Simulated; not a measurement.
The calculation used an electronic-structure code, DFT PBE, scalar-relativistic, plane waves, PAW. All cells share a 420 eV cutoff and Γ-centred k meshes spaced at most about 0.3 Å⁻¹ (about 0.25 or finer for metals, 2π included). No spin polarisation.

These are static total energies at zero pressure.

Two relaxed structures of HfC₃:

1.

```xyz
8
Lattice="4.2760 0.0000 0.0000 0.0000 4.2760 0.0000 0.0000 0.0000 4.2760" Properties=species:S:1:pos:R:3 pbc="T T T"
Hf    0.0000    0.0000    0.0000
Hf    2.1380    2.1380    2.1380
C     0.0000    2.1380    1.0690
C     0.0000    2.1380    3.2070
C     1.0690    0.0000    2.1380
C     3.2070    0.0000    2.1380
C     2.1380    3.2070    0.0000
C     2.1380    1.0690    0.0000
```

2.

```xyz
4
Lattice="3.3744 0.0000 0.0000 0.0000 3.3744 0.0000 0.0000 0.0000 3.3744" Properties=species:S:1:pos:R:3 pbc="T T T"
Hf    0.0000    0.0000    0.0000
C     0.0000    1.6872    1.6872
C     1.6872    0.0000    1.6872
C     1.6872    1.6872    0.0000
```

**Question.** Which is lower in energy, and by how much?

**Answer.** Cell 2 is lower, by 153 meV/atom. Cell 1 has the A15 type, space group Pm-3n (No. 223), 9.8 Å³/atom and no gap on its mesh; cell 2 has the Cu3Au (L1_2) type, space group Pm-3m (No. 221), 9.6 Å³/atom and no gap. Counting C atoms around Hf (those within 1.25 times the shortest such distance or 1.15 times the sum of covalent radii), cell 1 and cell 2 both have Hf 12. Even the lower one lies +1.79 eV/atom against the reference forms of the elements (uncorrected), so neither is stable at this level. Both come from invented guesses. The lowest form computed isn't among them: it has space group P6_3/mmc (No. 194), 11.1 Å³/atom and lies 0.99 eV/atom below the best shown.

Spin–orbit coupling, which can matter for Hf, is left out. Cells relaxed within their symmetry can be saddle points. Some types were kept out of the candidates beforehand, so the set may lack a known form.
